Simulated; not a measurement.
# Ge3Te3As8Se12: melt and quench

The task, for Ge3Te3As8Se12: follow a random packing through a hot liquid and a fast quench, and see what structure it leaves.

Method: DFT PBE+D3(BJ), scalar-relativistic, plane waves, PAW.

## 1. The system as given

The cell holds 26 atoms (As8Ge3Se12Te3): a = 8.672 Å, b = 8.856 Å, c = 9.354 Å, α = 89.29°, β = 88.58°, γ = 90.47°.

It is the last frame of an earlier stage of the same melt, run at 760 K.

Its coordinates follow in the input file.

## 2. Stage at 300 K

One k point, a Fermi-Dirac width of 0.050 eV and a fixed cell.

The input, input.yaml:

```yaml
crystal:
  lattice:
    - [8.671616, -0.0366, 0.111598]
    - [-0.0366, 8.855455, 0.056677]
    - [0.111598, 0.056677, 9.352977]
  atoms:
    - { symbol: As, position: [0.8443529177, 0.4740340436, 0.0409271304] }
    - { symbol: As, position: [0.2545879907, 0.197996887, 0.4724254018] }
    - { symbol: As, position: [0.3991462817, 0.1859236212, 0.8366922906] }
    - { symbol: As, position: [0.6445410057, 0.9903227409, 0.1829484527] }
    - { symbol: As, position: [0.5340792134, 0.409332795, 0.4022447112] }
    - { symbol: As, position: [0.3236778684, 0.9443694007, 0.4874396618] }
    - { symbol: As, position: [0.9808802968, 0.0014707629, 0.0505945844] }
    - { symbol: As, position: [0.7938152746, 0.6598654086, 0.766950043] }
    - { symbol: Se, position: [0.6166911354, 0.6153336124, 0.1696220955] }
    - { symbol: Se, position: [0.6322067062, 0.8588428408, 0.8154197865] }
    - { symbol: Se, position: [0.392676007, 0.6154250619, 0.5560732474] }
    - { symbol: Se, position: [0.7554619317, 0.1919110868, 0.029588256] }
    - { symbol: Se, position: [0.0647744193, 0.7858368778, 0.6593566343] }
    - { symbol: Se, position: [0.5363074096, 0.4451714582, 0.9415715195] }
    - { symbol: Se, position: [0.7861370398, 0.5138995821, 0.5318736948] }
    - { symbol: Se, position: [0.601684657, 0.067997991, 0.4393067405] }
    - { symbol: Se, position: [0.1370512635, 0.3083306157, 0.9089151335] }
    - { symbol: Se, position: [0.3091117671, 0.9393285418, 0.7727150213] }
    - { symbol: Se, position: [0.0385490676, 0.7393906387, 0.1593939694] }
    - { symbol: Se, position: [0.0610558865, 0.2186319647, 0.6794386694] }
    - { symbol: Ge, position: [0.4061997309, 0.7204175433, 0.9907837605] }
    - { symbol: Ge, position: [0.90922425, 0.7957746852, 0.4010644626] }
    - { symbol: Ge, position: [0.1515804697, 0.4995579685, 0.5342758143] }
    - { symbol: Te, position: [0.9819148753, 0.1239439829, 0.3462400914] }
    - { symbol: Te, position: [0.2595941869, 0.4527087259, 0.197724581] }
    - { symbol: Te, position: [0.3664366657, 0.082188492, 0.1142670785] }
  symmetry: { detect: false }
basis:
  ecutwfc: 420
kpoints:
  mp_grid: { grid: [1, 1, 1], shift: [0.25, 0.25, 0.25] }
hamiltonian:
  xc: pbe
  dispersion: d3bj
scf:
  occupations: { method: fermi_dirac, width: 0.05 }
  lower_state_search: "off"
  convergence: { dr2_threshold: 1.0e-06 }
output:
  forces: true
  stress: true
md:
  timestep: 3.0
  n_steps: 52
  ensemble: nvt_langevin
  friction: 0.03
  temperature: 300.0
  initial_velocities: maxwell_boltzmann
  seed: 26388
```

On the command line:

```
> dft run input.yaml --threads 2 --pin off --max-ram 5120MiB --backend cpu --events-out ev --progress --plain --runs-dir out
```

The program printed, cut to the lines that bear on the results:

```text
Warning: scf.convergence.dr2_threshold = 1e-6 eV is looser than this run's default, which is 1e-7 eV or tighter. The error in the forces grows as the threshold's square root, so leave the key out unless less accurate forces are enough
Warning: output.stress: scf.convergence.dr2_threshold = 1e-6 eV is looser than the 2.6e-9 eV advised for a printed stress (1e-10 eV for each atom of the cell: 26). What an SCF threshold leaves in a stress goes as its square root, and in the free energy as the threshold itself, and one [...]
Warning: RAYON_NUM_THREADS=2 ignored (pool sized by the plan → 2); use --threads N
[...]
Pseudopotentials: kind: paw
Pseudopotential: As, paw, valence charge 15, recommended cutoff 420 eV (normal), As.paw
Pseudopotential: Se, paw, valence charge 16, recommended cutoff 420 eV (normal), Se.paw
Pseudopotential: Ge, paw, valence charge 14, recommended cutoff 420 eV (normal), Ge.paw
Pseudopotential: Te, paw, valence charge 16, recommended cutoff 420 eV (normal), Te.paw
Functional definition: PBE
[...]
Crystal: 26 atoms, lattice volume = 718.074 Å³
Basis set: ecut = 420 eV, 14057 PW (Γ), exchange–correlation on 120×120×128 points (8 copies of the dense FFT grid, shifted against one another)
Bands: 242, of which v1, the nominal top of the filled ones, is band 201 counted from 1 (200 counted from 0)
Symmetry: 1 space group operations
k-points: 1
[...]
SCF iter   1: F=—  HF=-138306.203312 eV  |F-HF|=—  |Δ(HF+E_count)|=         —  Δρ=5.05e-3  dr2=6.56e-1  ethr=1.77e-3  ⟨swp⟩=6.0  Hψ=873  notcnv=0  defer=5
[...]
WARN: dispersion: an atom stands within reach of a switch of its C6 between two reference coordination numbers of its element: through that C6 alone, e_disp changes by 0.025 eV or more while the distances to its neighbours run over a stretch of 0.05 Å that contains this geometry (sites [...]
md step     0: t =     0.00 fs  T =   288.5 K  F+E_penalty+E_count = -138306.10372621 eV  E_kin = 0.969450 eV  P_inst = -1.1324 GPa  (8 SCF iters)
[...]
md step     1: t =     3.00 fs  T =   318.7 K  F+E_penalty+E_count = -138306.11314224 eV  E_kin = 1.071177 eV  P_inst = -1.1281 GPa  (5 SCF iters)
[...]
SCF iter   6: F=-138306.135767 eV  HF=-138306.135767 eV  |F-HF|=1.14e-7  |Δ(HF+E_count)|=   2.28e-8  Δρ=3.17e-6  dr2=1.72e-7  ethr=2.49e-10  ⟨swp⟩=4.0  Hψ=689  notcnv=0
```

## 3. More of the same log: Langevin dynamics at 300 K from the last frame before

Output, continued, cut to the lines that bear on the results:

```text
WARN: dispersion: an atom stands within reach of a switch of its C6 between two reference coordination numbers of its element: through that C6 alone, e_disp changes by 0.025 eV or more while the distances to its neighbours run over a stretch of 0.05 Å that contains this geometry (sites [...]
md step     2: t =     6.00 fs  T =   301.9 K  F+E_penalty+E_count = -138306.13576732 eV  E_kin = 1.014583 eV  P_inst = -1.1347 GPa  (6 SCF iters)
[...]
md step    14: t =    42.00 fs  T =   346.6 K  F+E_penalty+E_count = -138306.78941750 eV  E_kin = 1.165005 eV  P_inst = -0.8966 GPa  (4 SCF iters)
[...]
md step    26: t =    78.00 fs  T =   338.4 K  F+E_penalty+E_count = -138306.85899311 eV  E_kin = 1.137301 eV  P_inst = -0.0759 GPa  (5 SCF iters)
[...]
md step    38: t =   114.00 fs  T =   345.6 K  F+E_penalty+E_count = -138307.40023452 eV  E_kin = 1.161333 eV  P_inst = -0.8657 GPa  (5 SCF iters)
[...]
md step    52: t =   156.00 fs  T =   351.8 K  F+E_penalty+E_count = -138307.56447808 eV  E_kin = 1.182160 eV  P_inst = -1.6152 GPa  (7 SCF iters)
SCF converged after 7 iterations
Free energy (F): -138307.564478 eV
[...]
E sigma→0 (E₀):  -138307.502642 eV
Entropy (-TS):   -0.123673 eV (-4.757 meV/atom)
Fermi energy:    7.464472 eV
[...]
--- Forces (eV/Å), atoms counted from 1 ---
  atom   1  As    -0.20556162    -0.07435703    -0.10032163
  atom   2  As    -0.39115082    -0.34405782    -0.45520859
  atom   3  As     0.37335204     0.25932813     0.78313102
  atom   4  As     0.21422560     0.03220651     0.39340034
  atom   5  As     0.31378899     0.22428436     0.25904118
  atom   6  As     0.36146443    -0.11627680    -0.01003441
  atom   7  As     0.08697767     0.11967040     0.03119193
  atom   8  As     0.25304999    -0.51659586    -0.23017643
[...]
--- Stress (GPa, compression-positive) ---
       -0.057226      -0.160177      -0.324635
       -0.160177      -1.931331      -0.893104
       -0.324635      -0.893104      -3.384588
  P = ⅓ Tr σ = -1.7910 GPa (-17.910 kbar)
--- MD trajectory: 52 steps, t = 0.0 → 156.0 fs ---
  final state: T = 351.8 K   F+E_penalty+E_count = -138307.56447808 eV   E_kin = 1.182160 eV
```

It took 5.7 min on 2 threads of Intel Xeon 6975P-C (Granite Rapids), shared host; peak memory 1.4 GiB.

## 4. The trajectory

One step in 4; energies are changes from step 0; msd is the mean square displacement from the start, the centre of mass held:

```tsv
time (fs)	T (K)	potential energy change (meV/atom)	pressure (GPa)	msd Te (Å²)	msd Ge (Å²)	msd Se (Å²)	msd As (Å²)
0.0	288	0.0	-1.1	0.000	0.000	0.000	0.000
12.0	344	-4.3	-1.1	0.001	0.001	0.001	0.001
24.0	393	-13.2	-1.1	0.004	0.006	0.005	0.005
36.0	399	-23.2	-1.0	0.008	0.011	0.012	0.011
48.0	329	-28.3	-0.8	0.014	0.015	0.019	0.017
60.0	313	-27.8	-0.4	0.023	0.021	0.026	0.023
72.0	386	-27.6	-0.1	0.035	0.026	0.033	0.029
84.0	371	-32.2	-0.2	0.044	0.035	0.041	0.032
96.0	378	-39.7	-0.4	0.051	0.043	0.050	0.037
108.0	309	-47.5	-0.8	0.061	0.053	0.058	0.040
120.0	397	-51.7	-1.0	0.070	0.065	0.066	0.043
132.0	356	-54.0	-1.4	0.077	0.079	0.073	0.047
144.0	392	-55.0	-1.6	0.082	0.092	0.080	0.053
156.0	352	-56.2	-1.6	0.089	0.092	0.088	0.063
```

time (fs), T (K) and a bar:
```
      0.0        288 
      6.0        302 ###
     15.0        368 ################
     21.0        434 ##############################
     27.0        413 ##########################
     33.0        420 ###########################
     42.0        347 ############
     48.0        329 ########
     54.0        341 ###########
     60.0        313 #####
     69.0        366 ################
     75.0        363 ###############
     81.0        353 #############
     87.0        430 #############################
     96.0        378 ##################
    102.0        387 ####################
    108.0        309 ####
    114.0        346 ############
    123.0        425 ############################
    129.0        400 #######################
    135.0        335 ##########
    141.0        392 #####################
    150.0        380 ###################
    156.0        352 #############
```

Pair distribution over the second half of the run:

```tsv
r (Å)	g Se–Se	g As–Se	g As–As
0.68	0.00	0.00	0.00
0.84	0.00	0.00	0.00
1.00	0.00	0.00	0.00
1.16	0.00	0.00	0.00
1.32	0.00	0.00	0.00
1.48	0.00	0.00	0.00
1.64	0.00	0.00	0.00
1.80	0.00	0.00	0.00
1.96	0.00	0.00	0.00
2.12	0.00	0.03	0.00
2.28	0.00	1.03	0.00
2.44	0.00	3.20	1.06
2.60	1.07	3.74	1.22
2.76	0.84	2.28	1.28
2.92	0.25	0.65	0.75
3.08	0.48	1.47	0.80
3.24	1.19	0.92	0.79
3.40	1.07	0.53	0.39
3.56	2.41	0.65	0.33
3.72	1.11	1.07	0.34
3.88	1.27	0.68	0.98
4.04	2.10	1.16	1.35
4.20	0.92	0.60	1.02
```

First peaks of g(r) (not always the tallest), and, where a minimum follows, the mean number of second-named atoms round a first-named one up to the next minimum:

```tsv
pair	peak (Å)	height	minimum (Å)	neighbours
Se–Se	2.68	1.4	3.00	0.5
As–Se	2.52	3.8	2.92	2.4
As–As	2.52	1.8	3.48	1.0
```

## 5. Snapshots as a file

Extended XYZ, with forces in eV/Å:

```xyz
26
Lattice="8.672 -0.037 0.112 -0.037 8.855 0.057 0.112 0.057 9.353" Properties=species:S:1:pos:R:3:forces:R:3 pbc="T T T" time_fs=39.0 T=381 dE=-0.6455
As    7.342    4.148    0.440   -0.018    0.509    0.138
As    2.224    1.740    4.400   -0.443    0.307   -0.125
As    3.511    1.715    8.056   -0.004    0.318   -0.299
As    5.642    8.782    1.929   -0.620   -0.292   -0.197
As    4.662    3.631    3.913   -0.205    1.219   -0.032
As    2.834    8.286    4.619    0.816   -0.387    0.507
As    8.540    0.121    0.655    0.973   -0.255    0.442
As    6.949    5.821    7.369    0.574   -0.664    0.168
Se    5.473    5.344    1.761    0.354    0.047    0.052
Se    5.565    7.615    7.858   -0.003    0.332   -0.013
Se    3.595    5.423    5.249    0.176   -0.704    0.064
Se    6.597    1.703    0.334    0.089    0.148   -0.249
Se    0.517    6.990    6.140   -0.129   -0.268    0.203
Se    4.707    4.010    8.891    0.205    0.072   -0.231
Se    6.742    4.689    5.117    0.131   -0.320   -0.109
Se    5.202    0.586    4.176    0.097   -0.422    0.353
Se    1.272    2.780    8.546    0.366    0.428   -0.094
Se    2.665    8.240    7.346   -0.228    0.261   -0.792
Se    0.358    6.609    1.520   -0.196   -0.402    0.007
Se    0.570    1.909    6.284   -0.376    0.016   -0.170
Ge    3.610    6.394    9.386    0.020   -0.117    0.085
Ge    7.947    6.926    3.985   -0.492    0.425   -0.516
Ge    1.318    4.485    4.959   -0.478    0.588   -0.321
Te    8.554    1.095    3.293   -0.377    0.060    0.072
Te    2.196    4.129    1.939   -0.337   -0.306    0.215
Te    3.155    0.808    1.114    0.105   -0.594    0.841
26
Lattice="8.672 -0.037 0.112 -0.037 8.855 0.057 0.112 0.057 9.353" Properties=species:S:1:pos:R:3:forces:R:3 pbc="T T T" time_fs=78.0 T=338 dE=-0.7553
As    7.329    4.149    0.384    0.122    0.363    0.152
As    2.192    1.786    4.392   -0.290   -0.444    0.171
As    3.466    1.676    8.098    0.623    0.155   -0.596
As    5.601    8.799    2.037    0.081   -0.632   -1.277
As    4.554    3.695    3.997    0.721   -0.559   -1.443
As    2.899    8.255    4.689    0.259    0.236    0.403
As    8.601    0.146    0.714    0.958   -0.191    0.040
As    7.053    5.753    7.401   -0.250    0.120    0.085
Se    5.528    5.255    1.776    0.228    0.232    0.113
Se    5.578    7.611    7.926    0.429   -0.170   -0.136
Se    3.646    5.294    5.250   -1.030    1.007    1.434
Se    6.707    1.727    0.257   -0.177   -0.097   -0.150
Se    0.551    6.899    6.162   -0.262   -0.290    0.077
Se    4.760    4.072    8.846    0.061   -0.210   -0.287
Se    6.714    4.743    5.088    0.332   -0.373   -0.092
Se    5.168    0.510    4.146    0.159   -0.087    1.652
Se    1.371    2.737    8.612   -0.188    0.553   -0.246
Se    2.578    8.192    7.321    0.095    0.447   -0.528
Se    0.277    6.577    1.437    0.002   -0.211    0.189
Se    0.525    1.890    6.279   -0.131    0.183   -0.050
Ge    3.652    6.400    9.408    0.201   -0.015   -0.031
Ge    7.923    6.892    3.937   -0.510    0.486   -0.470
Ge    1.239    4.530    4.850   -0.342    0.245   -0.044
Te    8.569    1.129    3.245   -0.504    0.166    0.252
Te    2.155    4.268    1.986   -0.310   -0.439   -0.009
Te    3.259    0.861    1.192   -0.274   -0.473    0.792
26
Lattice="8.672 -0.037 0.112 -0.037 8.855 0.057 0.112 0.057 9.353" Properties=species:S:1:pos:R:3:forces:R:3 pbc="T T T" time_fs=117.0 T=371 dE=-1.3208
As    7.316    4.216    0.339    0.066    0.216    0.218
As    2.213    1.831    4.545   -0.463   -0.604   -0.243
As    3.451    1.721    8.063    0.869    0.080   -0.249
As    5.628    8.808    1.939    0.338   -0.302    0.091
As    4.516    3.684    3.937    0.240    0.434   -0.259
As    2.958    8.284    4.795    0.283    0.205   -0.017
As    8.743    0.212    0.720    0.375   -0.005    0.186
As    7.130    5.711    7.411   -0.455    0.085   -0.098
Se    5.599    5.189    1.817   -0.051    0.435    0.384
Se    5.680    7.536    7.976    0.493    0.080   -0.062
Se    3.530    5.243    5.412   -0.250   -0.230    0.110
Se    6.739    1.695    0.141    0.313   -0.333    0.021
Se    0.631    6.821    6.206   -0.786   -0.358   -0.206
Se    4.809    4.094    8.755   -0.031   -0.430   -0.354
Se    6.672    4.757    5.037    0.081   -0.364   -0.188
Se    5.233    0.426    4.295    0.281   -0.195    0.152
Se    1.409    2.788    8.611   -0.330    0.529   -0.226
Se    2.577    8.140    7.273    0.308    0.678    0.091
Se    0.228    6.539    1.378    0.087    0.088    0.315
Se    0.452    1.897    6.257   -0.147    0.212    0.168
Ge    3.712    6.469    9.463    0.333   -0.266   -0.116
Ge    7.795    6.924    3.959   -0.289    0.259   -0.458
Ge    1.174    4.553    4.770   -0.126    0.116    0.094
Te    8.555    1.114    3.289   -0.118    0.253    0.132
Te    2.119    4.364    1.925   -0.336   -0.504    0.014
Te    3.343    0.891    1.232   -0.687   -0.082    0.501
26
Lattice="8.672 -0.037 0.112 -0.037 8.855 0.057 0.112 0.057 9.353" Properties=species:S:1:pos:R:3:forces:R:3 pbc="T T T" time_fs=156.0 T=352 dE=-1.4608
As    7.222    4.308    0.340   -0.206   -0.074   -0.100
As    2.203    1.793    4.621   -0.391   -0.344   -0.455
As    3.466    1.728    7.956    0.373    0.259    0.783
As    5.723    8.847    1.896    0.214    0.032    0.393
As    4.422    3.693    3.855    0.314    0.224    0.259
As    3.007    8.311    4.833    0.361   -0.116   -0.010
As    8.877    0.292    0.687    0.087    0.120    0.031
As    7.087    5.711    7.337    0.253   -0.517   -0.230
Se    5.614    5.162    1.903   -0.227    0.823    0.338
Se    5.649    7.428    8.045    0.730    0.758   -0.376
Se    3.568    5.155    5.528   -0.487   -0.365   -0.377
Se    6.739    1.585    0.088    0.645   -0.391   -0.008
Se    0.669    6.843    6.170   -1.072   -0.354   -0.240
Se    4.847    4.032    8.605    0.163    0.026   -0.219
Se    6.744    4.590    4.980   -0.098    0.158   -0.157
Se    5.235    0.421    4.484    0.267   -0.114   -0.222
Se    1.348    2.857    8.601    0.329    0.087   -0.360
Se    2.688    8.233    7.341   -0.217    0.349    0.083
Se    0.228    6.514    1.348    0.120    0.125    0.372
Se    0.425    1.906    6.286   -0.249    0.131    0.349
Ge    3.782    6.540    9.496    0.074   -0.743    0.013
Ge    7.709    7.020    3.930   -0.222   -0.168   -0.237
Ge    1.126    4.589    4.748    0.171    0.161    0.338
Te    8.526    1.121    3.259   -0.087    0.283    0.130
Te    2.124    4.388    1.929   -0.383   -0.346    0.007
Te    3.377    0.930    1.313   -0.466   -0.004   -0.105
```

## 6. Summary of the stages

Means over the second half of each stage, earlier sessions' stages included (the first, hottest stages at a lower cutoff are left out); the pressure holds its kinetic part:

```tsv
thermostat (K)	duration (fs)	mean T (K)	mean P (GPa)	mean potential energy over the last stage (meV/atom)	largest msd at the end (Å²)	wall time
1900	150	2214	1.3	178	0.54	5.1 min
1370	120	1448	0.2	106	0.36	4.6 min
760	114	1039	-0.9	60	0.18	4 min
300	156	375	-0.9	0	0.10	5.7 min
```

## 7. Summary of results

```
                               quantity                          value
                          300 K: length               52 steps of 3 fs
300 K: temperature, first and last step                  288 and 352 K
        300 K: temperature, second half  mean 375 K, from 309 to 430 K
```

**Reading.** Against a set 300 K the second half averages 375 K with a spread of 30 K (in equilibrium 26 atoms would scatter by about 48 K, over a far longer run); the potential energy of that half lies 47 meV/atom under the start, so the atoms have moved to lower-lying arrangements, and the energy set free heats the cell. The set temperature drops by 1600 K in 390 fs, about 4×10^15 K/s: far faster than any laboratory quench, and in so small a cell the end may be disordered or ordered by chance. In the hottest stage of the table the atoms move only 0.54 Å² in mean square, too little to forget where they started, so this is no equilibrated liquid. Averages from a run of 156 fs with 26 atoms are rough. The runs treat Te without spin-orbit coupling. The log warns that the dispersion term switches its coefficients with the atoms' coordination near these geometries, so kinks or extra dips may come from it and not from the bonding.
